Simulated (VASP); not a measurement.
# GaP in VASP: one cell, several levels of theory

What does VASP give for zincblende GaP, under -1.5 % strain along [111] alone, the cell held fixed? Runs: PBE, r2SCAN. The results are then set beside those of the unnamed code for the same cell.

Code: VASP 6.6.1. PAW datasets, plane waves. Computed at 0 K without zero-point motion; spin polarisation is off.

### Step 1. The cell

The cell comes from an earlier relaxation with r2SCAN in another program, then strained, with the atoms relaxed again.

Space group R3m (No. 160), trigonal; conventional cell a = 3.854 Å, c = 9.299 Å, 19.94 Å³ an atom. Near Ga stand 4 P at 2.34–2.35 Å; near P stand 4 Ga at 2.34–2.35 Å.

Coordinates:

```cif
data_structure
_symmetry_space_group_name_H-M 'R3m:H'
_symmetry_Int_Tables_number 160
_cell_length_a 3.8543
_cell_length_b 3.8543
_cell_length_c 9.2994
_cell_angle_alpha 90.000
_cell_angle_beta 90.000
_cell_angle_gamma 120.000
_cell_volume 119.64
loop_
_atom_site_label
_atom_site_type_symbol
_atom_site_symmetry_multiplicity
_atom_site_Wyckoff_symbol
_atom_site_fract_x
_atom_site_fract_y
_atom_site_fract_z
_atom_site_occupancy
Ga1 Ga 3 a 0.33333 0.66667 0.66595 1
P1 P 3 a 0.33333 0.66667 0.91738 1
```

### Step 2. PBE at this geometry

Input file INCAR:

```
ENCUT = 520.000000
SIGMA = 0.020000
EDIFF = 1.00e-07
GGA = PE
PREC = Accurate
IBRION = -1
ISIF = 2
ISMEAR = -1
NBANDS = 16
NELM = 120
NSW = 0
LASPH = .TRUE.
LCHARG = .TRUE.
LELF = .TRUE.
LWAVE = .FALSE.
LREAL = .FALSE.
```

Input file KPOINTS:

```
KPOINTS created by Atomic Simulation Environment
0
Gamma
8 8 8
0 0 0
```

Input file KPOINTS_OPT:

```
special points
7
Reciprocal
0.0000000000 0.0000000000 0.0000000000 1
-0.5000000000 -0.5000000000 0.0000000000 1
-0.3750000000 -0.3750000000 0.2500000000 1
-0.3750000000 0.0000000000 0.3750000000 1
0.0000000000 0.0000000000 0.5000000000 1
-0.5000000000 -0.2500000000 0.2500000000 1
0.0000000000 0.4322920000 0.4322920000 1
```

Input file POSCAR:

```
Ga P
 1.0000000000000000
    -0.0272539929000000    2.6981453016999999    2.6981453016999999
     2.6981453016999999   -0.0272539929000000    2.6981453016999999
     2.6981453016999999    2.6981453016999999   -0.0272539929000000
 Ga  P
   1   1
Cartesian
 -0.0038521685336809 -0.0038521685336809 -0.0038521685336809
  1.3461113211586810  1.3461113211586810  1.3461113211586806
```

The run uses the recommended PBE PAW datasets (18 valence electrons a neutral cell).

Command:

```
$ mpirun -np 1 vasp_std
```

Standard output, without the iteration lines:

```text
POSCAR found type information on POSCAR GaP
 POSCAR found :  2 types and       2 ions
 LDA part: xc-table for (Slater+PW92), standard interpolation
 POSCAR, INCAR and KPOINTS ok, starting setup
 FFT: planning ... GRIDC
 FFT: planning ... GRID_SOFT
 FFT: planning ... GRID
 WAVECAR not read
 entering main loop
 Start KPOINTS_OPT (optional k-point list driver)
k-point batch [1-7\7]
```

OSZICAR:

```text
N       E                     dE             d eps       ncg     rms          rms(c)
DAV:   1     0.828416028520E+02    0.82842E+02   -0.89942E+03  2152   0.162E+03
DAV:   2    -0.282561464148E+01   -0.85667E+02   -0.81421E+02  2376   0.318E+02
DAV:   3    -0.927109128632E+01   -0.64455E+01   -0.64233E+01  2632   0.668E+01
DAV:   4    -0.937404873016E+01   -0.10296E+00   -0.10293E+00  2552   0.910E+00
DAV:   5    -0.937607687968E+01   -0.20281E-02   -0.20281E-02  2696   0.116E+00    0.432E+00
DAV:   6    -0.912944795153E+01    0.24663E+00   -0.37807E-01  3224   0.107E+01    0.287E+00
DAV:   7    -0.910093300049E+01    0.28515E-01   -0.98443E-02  2840   0.213E+00    0.113E+00
DAV:   8    -0.910121010946E+01   -0.27711E-03   -0.13586E-02  2440   0.141E+00    0.211E-01
DAV:   9    -0.910160662624E+01   -0.39652E-03   -0.13237E-03  2648   0.492E-01    0.784E-02
DAV:  10    -0.910167449825E+01   -0.67872E-04   -0.11170E-04  3232   0.121E-01    0.373E-02
DAV:  11    -0.910174327173E+01   -0.68773E-04   -0.91374E-05  2448   0.782E-02    0.512E-03
DAV:  12    -0.910174299200E+01    0.27973E-06   -0.27166E-06  2616   0.213E-02    0.332E-03
DAV:  13    -0.910174330136E+01   -0.30936E-06   -0.82970E-07  2664   0.714E-03    0.192E-03
DAV:  14    -0.910174330477E+01   -0.34115E-08   -0.21043E-08  1904   0.124E-03
   1 F= -.91017433E+01 E0= -.91017433E+01  d E =-.554733E-11
       N       E                     dE             ncg
DAV:   1     0.140905445764E+04   -0.42246E+04      248
DAV:   2     0.845073834054E+03   -0.56398E+03      264
DAV:   3     0.803805683982E+03   -0.41268E+02      280
DAV:   4     0.803123469997E+03   -0.68221E+00      296
DAV:   5     0.803110445879E+03   -0.13024E-01      272
DAV:   6     0.803109648825E+03   -0.79705E-03      344
DAV:   7     0.803109646654E+03   -0.21714E-05      272
DAV:   8     0.803109646632E+03   -0.21757E-07      248
```

The lines after F= are the extra pass for the points of KPOINTS_OPT, at fixed density; their E is not a total energy.

From OUTCAR:

```text
k-points           NKPTS =     65   k-points in BZ     NKDIM =     65   number of bands    NBANDS=     16

   NELECT =      18.0000    total number of electrons

   dimension x,y,z NGX =    28 NGY =   28 NGZ =   28
   dimension x,y,z NGXF=    56 NGYF=   56 NGZF=   56

  energy-cutoff  :      520.00
  volume of cell :       39.88
      direct lattice vectors                 reciprocal lattice vectors
    -0.027253993  2.698145302  2.698145302    -0.182528090  0.184390622  0.184390622
     2.698145302 -0.027253993  2.698145302     0.184390622 -0.182528090  0.184390622
     2.698145302  2.698145302 -0.027253993     0.184390622  0.184390622 -0.182528090

 k-points in reciprocal lattice and weights: KPOINTS created by Atomic Simulation Env
   0.00000000  0.00000000  0.00000000       0.002
   0.12500000  0.00000000  0.00000000       0.012
   0.25000000  0.00000000  0.00000000       0.012
   0.37500000  0.00000000 -0.00000000       0.012
   0.50000000  0.00000000  0.00000000       0.006
   0.12500000  0.12500000  0.00000000       0.012
   0.25000000  0.12500000  0.00000000       0.023
   0.37500000  0.12500000 -0.00000000       0.023
[... 57 more k-points ...]

 E-fermi :   5.2733

 k-point     1 :       0.0000    0.0000    0.0000
  band No.  band energies     occupation
      1      -9.7715      2.00000
      2      -9.7707      2.00000
      3      -9.7707      2.00000
      4      -9.6666      2.00000
      5      -9.6666      2.00000
      6      -7.7986      2.00000
      7       4.7679      2.00000
      8       4.7679      2.00000
      9       4.8836      2.00000
     10       6.7447      0.00000
     11       8.6335      0.00000
     12       8.6335      0.00000
     13       8.8253      0.00000
     14      13.6815      0.00000
     15      14.6158      0.00000
     16      14.6158      0.00000

 k-point     2 :       0.1250    0.0000    0.0000
  band No.  band energies     occupation
      1      -9.7854      2.00000
      2      -9.7665      2.00000
      3      -9.7659      2.00000
      4      -9.6668      2.00000
      5      -9.6665      2.00000
      6      -7.5937      2.00000
      7       3.1425      2.00000
      8       4.5398      2.00000
      9       4.6360      2.00000
     10       7.3616      0.00000
     11       8.9907      0.00000
     12       9.1265      0.00000
     13       9.2956      0.00000
     14      13.9668      0.00000
     15      14.0219      0.00000
     16      14.5733      0.00000

 k-point     3 :       0.2500    0.0000    0.0000
  band No.  band energies     occupation
      1      -9.8170      2.00000
      2      -9.7561      2.00000
      3      -9.7555      2.00000
      4      -9.6659      2.00000
      5      -9.6648      2.00000
      6      -7.0136      2.00000
      7       0.8694      2.00000
      8       4.1110      2.00000
      9       4.1923      2.00000
     10       7.0568      0.00000
     11       9.5212      0.00000
     12       9.6256      0.00000
     13      11.2157      0.00000
     14      13.7375      0.00000
     15      13.8956      0.00000
     16      14.8009      0.00000

 k-point     4 :       0.3750    0.0000   -0.0000
  band No.  band energies     occupation
      1      -9.8452      2.00000
      2      -9.7482      2.00000
      3      -9.7476      2.00000
      4      -9.6625      2.00000
      5      -9.6606      2.00000
      6      -6.2036      2.00000
      7      -1.0443      2.00000
      8       3.7800      2.00000
      9       3.8489      2.00000
     10       6.7030      0.00000
     11       9.5842      0.00000
     12       9.6588      0.00000
     13      12.8818      0.00000
     14      14.7107      0.00000
     15      14.8996      0.00000
     16      15.1649      0.00000

 k-point     5 :       0.5000    0.0000    0.0000
  band No.  band energies     occupation
      1      -9.8561      2.00000
      2      -9.7457      2.00000
      3      -9.7451      2.00000
      4      -9.6603      2.00000
      5      -9.6580      2.00000
      6      -5.7052      2.00000
      7      -1.9211      2.00000
      8       3.6611      2.00000
      9       3.7253      2.00000
     10       6.5748      0.00000
     11       9.5160      0.00000
     12       9.5855      0.00000
     13      13.1441      0.00000
     14      15.7681      0.00000
     15      16.3915      0.00000
     16      16.6330      0.00000

[... the tables of k-points 6 to 65 left out ...]

  Total        0.9529675      0.9529675      0.9529675      0.1745720      0.1745720      0.1745720
  in kB       38.2852985     38.2852985     38.2852985      7.0133971      7.0133971      7.0133971
  external PRESSURE =      38.2852985 kB  Pullay stress =       0.0000000 kB

 POSITION                                       TOTAL-FORCE (eV/Angst)
 -----------------------------------------------------------------------------------
      5.36518      5.36518      5.36518        -0.005600     -0.005600     -0.005600
      1.34611      1.34611      1.34611         0.005600      0.005600      0.005600
 -----------------------------------------------------------------------------------
    total drift:                                0.000084      0.000084      0.000085

  FREE ENERGIE OF THE ION-ELECTRON SYSTEM (eV)
  ---------------------------------------------------
  free  energy   TOTEN  =        -9.1017433048 eV

  energy  without entropy=       -9.1017433048  energy(sigma->0) =       -9.10174330
```

Hardware: 1 MPI rank of Intel Xeon Platinum 8488C, shared host.

The levels at the points of KPOINTS_OPT are read from vasprun.xml.

Near the gap, in eV above the top of the last filled band v; c is the band after it:

| point | v−1 | v | c | c+1 |
| --- | --- | --- | --- | --- |
| Γ | -0.12 | 0.00 | 1.86 | 3.75 |
| X | -2.87 | -2.75 | 1.51 | 1.76 |
| U | -4.07 | -2.43 | 2.02 | 4.87 |
| K | -4.11 | -2.32 | 2.17 | 4.64 |
| L | -1.22 | -1.16 | 1.69 | 4.63 |
| W | -3.72 | -3.57 | 4.61 | 4.87 |

Gap with PBE: 1.48 eV, valence top at Γ, conduction bottom at (0.00, 0.43, 0.43). Least direct gap: 1.86 eV. The pressure is 3.83 GPa; the forces vanish within 0.01 eV/Å.

The maps below are laid out on this run's own conventional cell (a, b, c = 3.854, 3.854, 9.299 Å).

Density in a lattice plane of the grid's cell (edges 3.85 and 9.30 Å, at 0.000 of the third edge), which holds Ga and P.

Ten even steps from ' ' (-0.41 e/Å³) to '@' (16.48 e/Å³):
```
==::              ::
                    
                    
                    
                    
                    
                    
                    
                    
                    
                    
                    
                    
                    
                    
                    
                    
                    
==::              ::
@@++..          ..++
```
Columns run along the first of these edges and rows up along the second, over one cell in 10 and 20 even steps from the bottom left corner. Atoms in the plane (fractional): Ga at (0.00, 1.00), P at (0.00, 0.25).

ELF in the same plane.

Ten even steps from ' ' (0.01) to '@' (0.91):
```
  ..--**######**--..
::::==**##**##**==::
....::==++++++==::..
      ..::--::..    
      ..::::::..    
    ..--======--..  
    ::++**##**++::  
    ::**%%@@%%**::  
    ..++##%%##++..  
      ::++**++::    
      ..::--::..    
====--::::::::::--==
##%%##++::::::++##%%
++##@@%%==::==%%@@##
..++%%%%==::==%%%%++
####%%**::..::**%%##
@@@@##==      ==##@@
++====::      ::====
....--::::::::::--..
--  --==******==--  
```
Columns run along the first of these edges and rows up along the second, over one cell in 10 and 20 even steps from the bottom left corner. Atoms in the plane (fractional): Ga at (0.00, 1.00), P at (0.00, 0.25).

Both are smooth fields of the valence electrons: close to the nuclei they are not physical.

Maxima of ELF outside the ion cores: 0.91 on the P–Ga line, 0.9 Å from P.

### Step 3. r2SCAN

Input file INCAR:

```
ENCUT = 520.000000
SIGMA = 0.010000
EDIFF = 1.00e-07
ALGO = Normal
METAGGA = R2SCAN
PREC = Accurate
IBRION = -1
ISIF = 2
ISMEAR = 0
NBANDS = 16
NELM = 120
NSW = 0
LASPH = .TRUE.
LCHARG = .FALSE.
LWAVE = .FALSE.
LREAL = .FALSE.
```

KPOINTS is that of step 2.

KPOINTS_OPT is that of step 2.

POSCAR is that of step 2.

Command:

```
$ mpirun -np 1 vasp_std
```

Standard output, without the iteration lines:

```text
POSCAR found type information on POSCAR GaP
 POSCAR found :  2 types and       2 ions
 -----------------------------------------------------------------------------
|                                                                             |
|                                                                             |
|     You enforced a specific xc type in the INCAR file but a different       |
|     I HOPE YOU KNOW WHAT YOU ARE DOING!                                     |
|                                                                             |
 -----------------------------------------------------------------------------

 LDA part: xc-table for (None), standard interpolation
 POSCAR, INCAR and KPOINTS ok, starting setup
 FFT: planning ... GRIDC
 FFT: planning ... GRID_SOFT
 FFT: planning ... GRID
 WAVECAR not read
 entering main loop
 Start KPOINTS_OPT (optional k-point list driver)
k-point batch [1-7\7]
```

OSZICAR:

```text
N       E                     dE             d eps       ncg     rms          rms(c)
DAV:   1     0.705605597345E+02    0.70561E+02   -0.92345E+03  2152   0.167E+03
DAV:   2    -0.169951804511E+02   -0.87556E+02   -0.83232E+02  2376   0.327E+02
DAV:   3    -0.236270207751E+02   -0.66318E+01   -0.66100E+01  2624   0.687E+01
DAV:   4    -0.237311724746E+02   -0.10415E+00   -0.10413E+00  2560   0.930E+00
DAV:   5    -0.237331017653E+02   -0.19293E-02   -0.19292E-02  2688   0.115E+00    0.491E+00
DAV:   6    -0.214627277732E+02    0.22704E+01   -0.58855E-01  2600   0.147E+01    0.317E+00
DAV:   7    -0.214529864597E+02    0.97413E-02   -0.21114E-01  2544   0.378E+00    0.168E+00
DAV:   8    -0.214572937223E+02   -0.43073E-02   -0.98392E-03  2576   0.794E-01    0.705E-01
DAV:   9    -0.214575125347E+02   -0.21881E-03   -0.19604E-03  2504   0.447E-01    0.717E-02
DAV:  10    -0.214575019960E+02    0.10539E-04   -0.14562E-04  2416   0.868E-02    0.360E-02
DAV:  11    -0.214574993799E+02    0.26161E-05   -0.18251E-05  2744   0.354E-02    0.710E-03
DAV:  12    -0.214574976724E+02    0.17075E-05   -0.16110E-06  2480   0.101E-02    0.300E-03
DAV:  13    -0.214574987479E+02   -0.10754E-05   -0.29180E-07  2632   0.753E-03    0.150E-03
DAV:  14    -0.214574991237E+02   -0.37588E-06   -0.21686E-08  1392   0.177E-03    0.881E-04
DAV:  15    -0.214574990604E+02    0.63374E-07   -0.83279E-09  1296   0.185E-03
   1 F= -.21457499E+02 E0= -.21457499E+02  d E =-.369054E-84
       N       E                     dE             ncg
DAV:   1     0.136582201975E+04   -0.42679E+04      248
DAV:   2     0.780035165011E+03   -0.58579E+03      280
DAV:   3     0.738681770435E+03   -0.41353E+02      256
DAV:   4     0.738004350021E+03   -0.67742E+00      312
DAV:   5     0.737992049730E+03   -0.12300E-01      256
DAV:   6     0.737991316720E+03   -0.73301E-03      352
DAV:   7     0.737991314812E+03   -0.19083E-05      280
DAV:   8     0.737991314795E+03   -0.17142E-07      232
```

From OUTCAR:

```text
k-points           NKPTS =     65   k-points in BZ     NKDIM =     65   number of bands    NBANDS=     16

   NELECT =      18.0000    total number of electrons

   dimension x,y,z NGX =    28 NGY =   28 NGZ =   28
   dimension x,y,z NGXF=    56 NGYF=   56 NGZF=   56

  energy-cutoff  :      520.00
  volume of cell :       39.88
      direct lattice vectors                 reciprocal lattice vectors
    -0.027253993  2.698145302  2.698145302    -0.182528090  0.184390622  0.184390622
     2.698145302 -0.027253993  2.698145302     0.184390622 -0.182528090  0.184390622
     2.698145302  2.698145302 -0.027253993     0.184390622  0.184390622 -0.182528090

 k-points in reciprocal lattice and weights: KPOINTS created by Atomic Simulation Env
   0.00000000  0.00000000  0.00000000       0.002
   0.12500000  0.00000000  0.00000000       0.012
   0.25000000  0.00000000  0.00000000       0.012
   0.37500000  0.00000000 -0.00000000       0.012
   0.50000000  0.00000000  0.00000000       0.006
   0.12500000  0.12500000  0.00000000       0.012
   0.25000000  0.12500000  0.00000000       0.023
   0.37500000  0.12500000 -0.00000000       0.023
[... 57 more k-points ...]

 E-fermi :   4.8341

 k-point     1 :       0.0000    0.0000    0.0000
  band No.  band energies     occupation
      1     -10.3987      2.00000
      2     -10.3974      2.00000
      3     -10.3974      2.00000
      4     -10.2790      2.00000
      5     -10.2790      2.00000
      6      -8.5215      2.00000
      7       4.5764      2.00000
      8       4.5764      2.00000
      9       4.6988      2.00000
     10       7.0770      0.00000
     11       8.7438      0.00000
     12       8.7438      0.00000
     13       8.9433      0.00000
     14      14.1585      0.00000
     15      14.9113      0.00000
     16      14.9113      0.00000

 k-point     2 :       0.1250    0.0000    0.0000
  band No.  band energies     occupation
      1     -10.4149      2.00000
      2     -10.3932      2.00000
      3     -10.3923      2.00000
      4     -10.2792      2.00000
      5     -10.2789      2.00000
      6      -8.3052      2.00000
      7       2.9518      2.00000
      8       4.3398      2.00000
      9       4.4413      2.00000
     10       7.6113      0.00000
     11       9.1177      0.00000
     12       9.2603      0.00000
     13       9.4995      0.00000
     14      14.2591      0.00000
     15      14.3144      0.00000
     16      15.0655      0.00000

 k-point     3 :       0.2500    0.0000    0.0000
  band No.  band energies     occupation
      1     -10.4514      2.00000
      2     -10.3819      2.00000
      3     -10.3810      2.00000
      4     -10.2782      2.00000
      5     -10.2771      2.00000
      6      -7.6959      2.00000
      7       0.5851      2.00000
      8       3.8920      2.00000
      9       3.9775      2.00000
     10       7.2586      0.00000
     11       9.6738      0.00000
     12       9.7797      0.00000
     13      11.5639      0.00000
     14      14.0364      0.00000
     15      14.1993      0.00000
     16      15.2544      0.00000

 k-point     4 :       0.3750    0.0000   -0.0000
  band No.  band energies     occupation
      1     -10.4828      2.00000
      2     -10.3730      2.00000
      3     -10.3720      2.00000
      4     -10.2748      2.00000
      5     -10.2729      2.00000
      6      -6.8496      2.00000
      7      -1.4144      2.00000
      8       3.5443      2.00000
      9       3.6167      2.00000
     10       6.8914      0.00000
     11       9.7364      0.00000
     12       9.8104      0.00000
     13      13.2685      0.00000
     14      15.1887      0.00000
     15      15.2704      0.00000
     16      15.5589      0.00000

 k-point     5 :       0.5000    0.0000    0.0000
  band No.  band energies     occupation
      1     -10.4948      2.00000
      2     -10.3701      2.00000
      3     -10.3691      2.00000
      4     -10.2726      2.00000
      5     -10.2703      2.00000
      6      -6.3316      2.00000
      7      -2.3281      2.00000
      8       3.4191      2.00000
      9       3.4866      2.00000
     10       6.7593      0.00000
     11       9.6633      0.00000
     12       9.7320      0.00000
     13      13.5099      0.00000
     14      16.3372      0.00000
     15      16.8403      0.00000
     16      17.0923      0.00000

[... the tables of k-points 6 to 65 left out ...]

  Total        0.3382966      0.3382966      0.3382966      0.1873515      0.1873515      0.1873515
  in kB       13.5910064     13.5910064     13.5910064      7.5268118      7.5268118      7.5268118
  external PRESSURE =      13.5910064 kB  Pullay stress =       0.0000000 kB

 POSITION                                       TOTAL-FORCE (eV/Angst)
 -----------------------------------------------------------------------------------
      5.36518      5.36518      5.36518         0.002159      0.002159      0.002159
      1.34611      1.34611      1.34611        -0.002159     -0.002159     -0.002159
 -----------------------------------------------------------------------------------
    total drift:                                0.004603      0.004603      0.004603

  FREE ENERGIE OF THE ION-ELECTRON SYSTEM (eV)
  ---------------------------------------------------
  free  energy   TOTEN  =       -21.4574990604 eV

  energy  without entropy=      -21.4574990604  energy(sigma->0) =      -21.45749906
```

Hardware: 1 MPI rank of Intel Xeon Platinum 8488C, shared host.

The levels at the points of KPOINTS_OPT are read from vasprun.xml.

Levels at the named points, in eV from the top of band v (v: the last filled band by count, c: the next):

| point | v−1 | v | c | c+1 |
| --- | --- | --- | --- | --- |
| Γ | -0.12 | 0.00 | 2.38 | 4.04 |
| X | -3.00 | -2.87 | 1.77 | 2.04 |
| U | -4.22 | -2.54 | 2.30 | 5.26 |
| K | -4.26 | -2.42 | 2.46 | 5.01 |
| L | -1.28 | -1.21 | 2.06 | 4.96 |
| W | -3.86 | -3.69 | 4.94 | 5.30 |

r2SCAN gives an indirect gap of 1.73 eV, from Γ to (0.00, 0.43, 0.43); the least direct gap is 2.38 eV. The pressure is 1.36 GPa; the forces vanish within 0.01 eV/Å.

### Step 4. Summary

| level | gap (eV) | pressure (GPa) | unnamed code: gap (eV) | unnamed code: pressure (GPa) |
| --- | --- | --- | --- | --- |
| PBE | 1.48 | 3.83 | 1.48 | 3.87 |
| r2SCAN | 1.73 | 1.36 | 1.72 | 1.41 |

The gap spans 1.48 eV (PBE) to 1.73 eV (r2SCAN). The pressure is highest with PBE (3.8 GPa) and lowest with r2SCAN (1.4 GPa), which orders the cells that they would relax to. The two programs agree on the gap within 0.02 eV, far less than the spread between functionals. Each program uses its own PAW datasets and cutoff.

Wall time of the runs with 2 atoms in the input: PBE single point, 41 s; r2SCAN single point, 2.3 min. They ran on one MPI rank of Intel Xeon Platinum 8488C. This isn't a like-for-like benchmark. The machines were shared with other jobs.
